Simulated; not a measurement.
input.yaml

```yaml
crystal:
  lattice:
    - [2.3416010682, 0.0, 0.0]
    - [-1.1708005341, 2.0278860105, 0.0]
    - [0.0, 0.0, 7.4544145829]
  atoms:
    - { symbol: Be, position: [0.0, 1.0, 1.0] }
    - { symbol: Be, position: [0.0, 0.0, 0.5] }
    - { symbol: Be, position: [0.3333333333, 0.6666666667, 0.25] }
    - { symbol: Be, position: [0.6666666667, 0.3333333333, 0.75] }
hamiltonian:
  xc: pbe
  pseudopotentials:
    kind: paw
    paw:
      Be: "pseudopotentials/Be.paw"
basis:
  ecutwfc: 420
  fft_grid_basis: typed
kpoints:
  mp_grid: { grid: [18, 18, 5], shift: [0, 0, 0] }
magnetization:
  spin_polarized: false
scf:
  occupations: { method: fermi_dirac, width: 0.1 }
  lower_state_search: "off"
output:
  stress: true
```

and its output:

```
Engine: dft, x86_64-unknown-linux-gnu
Pseudopotentials: kind: paw
Pseudopotential: Be, paw, valence charge 2, recommended cutoff 420 eV (normal) 
Functional definition: PBE
  parameter kappa = 0.804
  parameter beta = 0.06672455060314922
  exchange = pbe_x(kappa = kappa, mu = beta*pi^2/3)
  correlation = pbe_c(beta = beta)
Crystal: 4 atoms, lattice volume = 35.397 Å³
Basis set: ecut = 420 eV, 661 PW (Γ)
Bands: 8, of which v1, the nominal top of the filled ones, is band 4 counted from 1 (3 counted from 0)
Symmetry: 24 space group operations
Space group: P63/mmc (ITA 194), of the structure as read, at distance tolerance 3.3e-5 Å
k-points: 111 of 1620
Non-local potential: Be, projectors of the file, l = 0: 2, l = 1: 2, l = 2: 1
PAW form: soft (Blöchl's): semilocal exchange-correlation on the pseudo side does not see the compensation charge
PAW one-centre angular grid: Be, 110 points (default); XC on 64 Gauss nodes
Initial density: superposition of atomic densities (neutral atoms: chi_scale 0, normalization atom), corrected by the library's trained network
Initial wavefunctions: pseudopotential atomic-orbital guess
Functional: x = pbe(κ = 0.804, μ = 0.2195149727645171), c = pbe(β = 0.06672455060314922)
SCF iter   1: F=—  HF=-370.783277 eV  |F-HF|=—  |Δ(HF+E_count)|=         —  Δρ=1.62e-3  dr2=1.06e-3  ethr=1.77e-3  ⟨swp⟩=5.3  Hψ=6524  notcnv=0
SCF iter   2: F=—  HF=-370.783088 eV  |F-HF|=—  |Δ(HF+E_count)|=   1.89e-4  Δρ=9.81e-4  dr2=3.77e-4  ethr=1.32e-5  ⟨swp⟩=1.1  Hψ=1797  notcnv=0
SCF iter   3: F=—  HF=-370.782998 eV  |F-HF|=—  |Δ(HF+E_count)|=   8.98e-5  Δρ=4.84e-5  dr2=1.40e-6  ethr=4.71e-6  ⟨swp⟩=1.9  Hψ=1183  notcnv=0
SCF iter   4: F=—  HF=-370.782998 eV  |F-HF|=—  |Δ(HF+E_count)|=   6.79e-7  Δρ=1.40e-5  dr2=1.64e-7  ethr=1.75e-8  ⟨swp⟩=2.0  Hψ=1248  notcnv=0
iter 5 did not close the SCF: its close was put off for the readings that it lacked (scf_convergence_deferred on its scf_iter line)
SCF iter   5: F=-370.782998 eV  HF=-370.782998 eV  |F-HF|=5.04e-9  |Δ(HF+E_count)|=   8.70e-8  Δρ=2.56e-6  dr2=5.16e-9  ethr=2.05e-9  ⟨swp⟩=2.1  Hψ=1221  notcnv=0
SCF iter   6: F=-370.782998 eV  HF=-370.782998 eV  |F-HF|=3.90e-11  |Δ(HF+E_count)|=   2.74e-9  Δρ=2.41e-7  dr2=4.09e-11  ethr=6.45e-11  ⟨swp⟩=1.4  Hψ=2628  notcnv=0
SCF 1 converged in 6 iterations: F = -370.782998 eV  dr2 = 4.09e-11
SCF converged after 6 iterations
Free energy (F): -370.782998 eV
Harris-Foulkes:  -370.782998 eV  (|F-HF|=3.90e-11)
Internal energy: -370.771470 eV  (E = F + TS)
E sigma→0 (E₀):  -370.777234 eV
Entropy (-TS):   -0.011528 eV (-2.882 meV/atom)
Fermi energy:    7.331111 eV
--- Per-component energies (eV) ---
  E_band       = 19.229846
  E_kinetic    = 78.582446
  E_local      = 9.571150  (includes V_loc(G=0)·N_el)
  E_nonlocal   = 16.722044
  E_hartree    = 0.115578
  E_xc         = -77.033893
  E_vxc        = -80.515077  (∫ρ·V_xc dr)
  E_paw        = -237.888330  (= ΣΔE_a)
  E_vpaw       = -5.361869  (= ΣTr[D̂ρ^β])
  E_aug_tail   = -0.000003  (compensation charges beyond the density's cutoff)
  E_ewald      = -160.840462
  E_smearing   = -0.011528  (= −TS)
  E_closure    = 0.000000  (closes the sum)
  Σ components = -370.782998   (vs F -370.782998, Δ=0.00e0)
--- Stress (GPa, compression-positive) ---
      -11.321102       0.000000       0.000000
        0.000000     -11.321102       0.000000
        0.000000       0.000000     -11.872352
  P = ⅓ Tr σ = -11.5049 GPa (-115.049 kbar)
```

The PBE equation of state behind this (4 atoms in its input) needed 3.1 s of wall time on one thread (processor not recorded). The program was a development build.
